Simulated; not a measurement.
A strain series on CsH (zincblende): uniaxial along [111], other directions held

CsH (zincblende), relaxed with r2SCAN in a PAW code, then strained (uniaxial along [111], other directions held; changes of length per length, axes as in the cell below) with the atoms relaxed again within the symmetry that is left. The symmetry is F-43m (No. 216, cubic); a = 6.990 Å in the conventional setting, 42.70 Å³ an atom. Around Cs lie 4 H at 3.03 Å; around H lie 4 Cs at 3.03 Å. No spin polarisation. The prototype was imposed, so other structures may be more stable.

```
CELL_PARAMETERS angstrom
0.00000 3.49517 3.49517
3.49517 0.00000 3.49517
3.49517 3.49517 0.00000
ATOMIC_POSITIONS crystal
Cs 0.00000 0.00000 0.00000
H 0.25000 0.25000 0.25000
```

Gaps are the least over each mesh (PBE 6×6×6, r2SCAN 6×6×6, HSE06 4×4×4 when unstrained) and the special points, which keep their unstrained names; stress is the change from the unstrained cell, compression positive.

| strain (%) | gap, PBE (eV) | gap, r2SCAN (eV) | gap, HSE06 (eV) | edges, HSE06 | stress along the strain, r2SCAN (GPa) | energy rise, r2SCAN (meV/atom) |
| --- | --- | --- | --- | --- | --- | --- |
| -2.29 | 2.857 | 3.127 | 3.771 | W → X | +0.22 | 0.7 |
| -0.5 | 2.868 | 3.140 | 3.779 | W → X | +0.07 | 0.1 |
| 0.0 | 2.871 | 3.144 | 3.781 | W → X | 0.00 | 0.0 |
| +1.22 | 2.878 | 3.154 | 3.786 | W → X | -0.13 | 0.1 |
| +1.54 | 2.880 | 3.156 | 3.788 | W → X | -0.16 | 0.3 |
| +4.16 | 2.894 | 3.176 | 3.797 | W → X | -0.41 | 2.1 |

Between zero and the nearest strains the slope of the HSE06 gap against strain is +0.004 eV per percent for negative and +0.004 for positive strain.

The runs are scalar-relativistic, without spin-orbit coupling.

The meshes of the hybrids are coarse, so their gaps aren't converged to the digits shown.

Wall time of the runs with 2 atoms in the input: PBE single point (6 runs), 1.2 to 3.1 s each; r2SCAN single point (6 runs), 3 to 6 s each; HSE06 single point (6 runs), 21 to 49 s each. They ran on 2 to 4 threads of Arm Neoverse N1 or Intel Xeon Platinum 8375C (Ice Lake), where recorded. Launch command of the longest: `dft run input.yaml --threads 4 --pin off --max-ram 3686MiB --backend cpu --events-out ev --progress --plain --runs-dir out`. Each time covers all that its run computed. Some hosts were shared, so the times are rough. The program was a development build.
